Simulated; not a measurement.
## Is this ScBr structure a true minimum?

Computed with an electronic-structure code, DFT PBE, scalar-relativistic, plane waves, PAW. Plane waves to 420 eV, a k mesh through Γ of 16×16×16 on the computed 2-atom cell and Gaussian smearing (0.10 eV); no spin polarisation.

The cell below (2 atoms, Pm-3m (No. 221)) is relaxed within its symmetry. It is a trial structure, and others of ScBr can lie lower.

```xyz
2
Lattice="3.4321 0.0000 0.0000 0.0000 3.4321 0.0000 0.0000 0.0000 3.4321" Properties=species:S:1:pos:R:3 pbc="T T T"
Sc    1.7160    1.7160    1.7160
Br    0.0000    0.0000    0.0000
```

For the test a repeat of it with 8 atoms was strained at random by about 1.5 %, the atoms were moved at random (σ = 0.10 Å), and all was relaxed without symmetry on a coarse k mesh with 0.1 eV smearing.

For metals, differences of a few meV/atom aren't resolved.

Task: What happens?

Result: It returns to Pm-3m (No. 221), within 1 meV/atom of the start's energy. No instability shows in this cell, though one random start can't exclude a very soft mode.

Cost: 3 runs of about 4.8 core-minutes in all, on Arm Neoverse V2 (shared hosts).